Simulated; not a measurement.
## Mg started in the widest void in zincblende GaN, 65 atoms, charge +2

These are results of DFT, PBEsol, PAW, plane waves, not measurements.

Command:

```sh
dft run in.yaml --threads 8 --pin off --max-ram 118750MiB --runs-dir r --events-out ev --progress --plain --backend cuda --devices 0, --max-vram 170GiB
```

The input less its lattice and atoms:

```yaml
crystal:
  symmetry: { detect: false }
kpoints:
  mp_grid: { grid: [1, 1, 1], shift: [0.25, 0.25, 0.25] }
hamiltonian:
  xc: pbesol
total_charge: 2
scf:
  occupations: { method: fermi_dirac, width: 0.01 }
relax:
  f_tol: 0.03
  max_steps: 80
  escape_saddle: false
  adjacent_minimum: "off"
output:
  forces: true
  eigenvalues: true
  populations: true
  charged_corrections: { epsilon: 9.7 }
```

Start:

```xyz
65
Lattice="8.9962 0.0000 0.0000 0.0000 8.9962 0.0000 0.0000 0.0000 8.9962" Properties=species:S:1:pos:R:3 pbc="T T T"
Ga    0.0023    8.9785    8.9608
Ga    8.9795    0.0154    4.4989
Ga    0.0062    4.5058    0.0203
Ga    8.9903    4.4766    4.5340
Ga    4.4999    0.0272    8.9832
Ga    4.4951    8.9780    4.5170
Ga    4.5125    4.4717    0.0097
Ga    4.5000    4.4725    4.5080
Ga    2.2637    2.2841    8.9454
Ga    2.2604    2.2300    4.4402
Ga    2.2371    6.7221    0.0287
Ga    2.2655    6.7276    4.4857
Ga    6.7196    2.2470    0.0268
Ga    6.7425    2.2763    4.5124
Ga    6.7178    6.7423    8.9574
Ga    6.7528    6.7302    4.4823
Ga    2.2712    8.9669    2.2470
Ga    2.2467    0.0024    6.7853
Ga    2.2394    4.5074    2.2816
Ga    2.2160    4.5166    6.7542
Ga    6.7563    0.0006    2.2371
Ga    6.7550    0.0089    6.7237
Ga    6.7417    4.4750    2.2242
Ga    6.7547    4.4990    6.7511
Ga    8.9960    2.2261    2.2025
Ga    8.9767    2.2185    6.7095
Ga    8.9788    6.7507    2.2423
Ga    8.9881    6.7778    6.7611
Ga    4.4895    2.2496    2.2322
Ga    4.5069    2.2441    6.7400
Ga    4.5048    6.7563    2.1952
Ga    4.5084    6.7331    6.7549
N     1.1146    1.0816    1.1253
N     1.0640    1.1272    5.5951
N     1.1269    5.6412    1.1037
N     1.1116    5.6242    5.6663
N     5.6271    1.1485    1.1441
N     5.6226    1.1637    5.6222
N     5.6451    5.5917    1.1161
N     5.6536    5.6425    5.6327
N     3.3770    3.3760    1.1301
N     3.3680    3.3921    5.6360
N     3.3631    7.8326    1.1340
N     3.3733    7.8911    5.6583
N     7.9126    3.3723    1.0800
N     7.8878    3.3380    5.6305
N     7.8842    7.9123    1.0959
N     7.8691    7.8868    5.6290
N     3.3714    1.1481    3.3494
N     3.3684    1.0865    7.9021
N     3.3846    5.6055    3.3647
N     3.3842    5.6134    7.8629
N     7.9040    1.1237    3.3695
N     7.8599    1.1319    7.8531
N     7.8671    5.5648    3.3841
N     7.8541    5.6078    7.8855
N     1.1119    3.3492    3.3702
N     1.1174    3.4098    7.8965
N     1.1205    7.8651    3.3633
N     1.1365    7.8608    7.8570
N     5.6350    3.3548    3.3743
N     5.6445    3.3838    7.8643
N     5.6086    7.8751    3.3862
N     5.6172    7.8564    7.8910
Mg    3.3962    3.3647    3.3889
```

Steps:

| step | energy less the first (eV) | largest force component (eV/Å) |
| --- | --- | --- |
| start | 0.000 | 6.988 |
| 1 | -5.881 | 2.722 |
| 2 | -7.003 | 0.370 |
| 3 | -7.047 | 0.063 |
| 4 | -7.048 | 0.009 |

A structure on the way, about -7.00 eV from the start:

```
Ga N Mg
1.0
     8.99624    0.00000    0.00000
     0.00000    8.99624    0.00000
     0.00000    0.00000    8.99624
Ga N Mg
32 32 1
Direct
  0.99979 0.99917 0.99970
  0.99602 0.99647 0.49913
  0.99620 0.49815 0.99632
  0.00032 0.50031 0.50083
  0.49926 0.99667 0.99486
  0.50133 0.99924 0.50086
  0.50042 0.50005 0.00058
  0.51856 0.51845 0.51962
  0.24889 0.24963 0.99990
  0.23130 0.22946 0.51505
  0.25045 0.75277 0.99654
  0.24930 0.74907 0.50026
  0.75354 0.25003 0.99612
  0.74897 0.24952 0.50023
  0.75004 0.74987 0.99888
  0.75405 0.75326 0.49882
  0.24909 0.99987 0.24828
  0.25080 0.99585 0.75396
  0.23141 0.51832 0.23359
  0.24876 0.50031 0.74900
  0.75397 0.99588 0.25022
  0.75096 0.99948 0.74982
  0.74919 0.50070 0.24906
  0.75401 0.49932 0.75450
  0.00038 0.24841 0.24841
  0.99602 0.24979 0.75255
  0.99624 0.75367 0.25027
  0.00024 0.75024 0.74989
  0.51643 0.23106 0.23102
  0.50098 0.24906 0.74840
  0.50089 0.74975 0.24807
  0.49915 0.75335 0.75405
  0.12490 0.12453 0.12467
  0.11525 0.11523 0.63395
  0.11568 0.63394 0.11481
  0.12516 0.62439 0.62486
  0.63458 0.11507 0.11499
  0.62496 0.12484 0.62483
  0.62514 0.62438 0.12503
  0.63563 0.63539 0.63510
  0.37519 0.37449 0.13256
  0.37537 0.37468 0.61682
  0.37520 0.87428 0.12580
  0.37499 0.87521 0.62385
  0.87520 0.37472 0.12563
  0.87509 0.37447 0.62387
  0.87504 0.87481 0.12387
  0.87499 0.87463 0.62591
  0.37462 0.13250 0.37459
  0.37487 0.12546 0.87508
  0.37469 0.61697 0.37511
  0.37520 0.62350 0.87444
  0.87505 0.12550 0.37483
  0.87510 0.12374 0.87465
  0.87517 0.62344 0.37479
  0.87535 0.62577 0.87519
  0.13259 0.37456 0.37485
  0.12627 0.37467 0.87505
  0.12600 0.87449 0.37470
  0.12414 0.87460 0.87449
  0.61732 0.37452 0.37493
  0.62389 0.37467 0.87469
  0.62401 0.87470 0.37487
  0.62619 0.87459 0.87537
  0.37646 0.37516 0.37656
```

End:

```
Ga N Mg
1.0
     8.99624    0.00000    0.00000
     0.00000    8.99624    0.00000
     0.00000    0.00000    8.99624
Ga N Mg
32 32 1
Cartesian
  8.9958 8.9923 8.9934
  8.9582 8.9546 4.4881
  8.9580 4.4868 8.9559
  0.0058 4.5011 4.5022
  4.4904 8.9545 8.9557
  4.5045 0.0025 4.5022
  4.5043 4.5009 0.0039
  4.6764 4.6735 4.6747
  2.2430 2.2397 0.0038
  2.0741 2.0712 4.6689
  2.2546 6.7816 8.9561
  2.2436 6.7383 4.5022
  6.7850 2.2510 8.9560
  6.7416 2.2402 4.5021
  6.7478 6.7443 8.9946
  6.7870 6.7835 4.4893
  2.2429 0.0024 2.2406
  2.2548 8.9551 6.7829
  2.0741 4.6683 2.0728
  2.2435 4.5010 6.7394
  6.7854 8.9549 2.2525
  6.7479 8.9935 6.7454
  6.7414 4.5009 2.2412
  6.7871 4.4882 6.7849
  0.0058 2.2394 2.2406
  8.9585 2.2511 6.7828
  8.9584 6.7817 2.2523
  0.0007 6.7444 6.7456
  4.6716 2.0702 2.0719
  4.5043 2.2401 6.7393
  4.5045 6.7382 2.2413
  4.4917 6.7836 6.7848
  1.1236 1.1201 1.1213
  1.0272 1.0236 5.7146
  1.0270 5.7133 1.0247
  1.1243 5.6200 5.6211
  5.7171 1.0232 1.0246
  5.6234 1.1208 5.6211
  5.6234 5.6200 1.1220
  5.7243 5.7207 5.7219
  3.3734 3.3698 1.1827
  3.3727 3.3693 5.5595
  3.3734 7.8681 1.1292
  3.3738 7.8683 5.6135
  7.8715 3.3698 1.1292
  7.8718 3.3702 5.6135
  7.8716 7.8680 1.1113
  7.8727 7.8691 5.6319
  3.3733 1.1813 3.3708
  3.3735 1.1281 7.8695
  3.3729 5.5584 3.3707
  3.3737 5.6123 7.8694
  7.8718 1.1280 3.3713
  7.8715 1.1102 7.8691
  7.8717 5.6122 3.3713
  7.8728 5.6308 7.8705
  1.1848 3.3699 3.3710
  1.1315 3.3699 7.8694
  1.1315 7.8681 3.3711
  1.1137 7.8681 7.8691
  5.5619 3.3693 3.3705
  5.6156 3.3702 7.8695
  5.6157 7.8683 3.3714
  5.6344 7.8692 7.8703
  3.3769 3.3724 3.3734
```

Self-consistency was reached.

Time: 6 s of wall time on one NVIDIA GB200 with 8 processor threads, on a host shared with other runs; peak host memory 1.9 GiB.

Question: How much energy did the relaxation gain, and which atom moved most?

Answer: 7.05 eV in 4 steps, from a start with small random displacements (neighbours that lie too close to an added atom are first pushed off); atom 10 (Ga) moved 0.34 Å, the median atom 0.05 Å (drift of the whole cell removed).
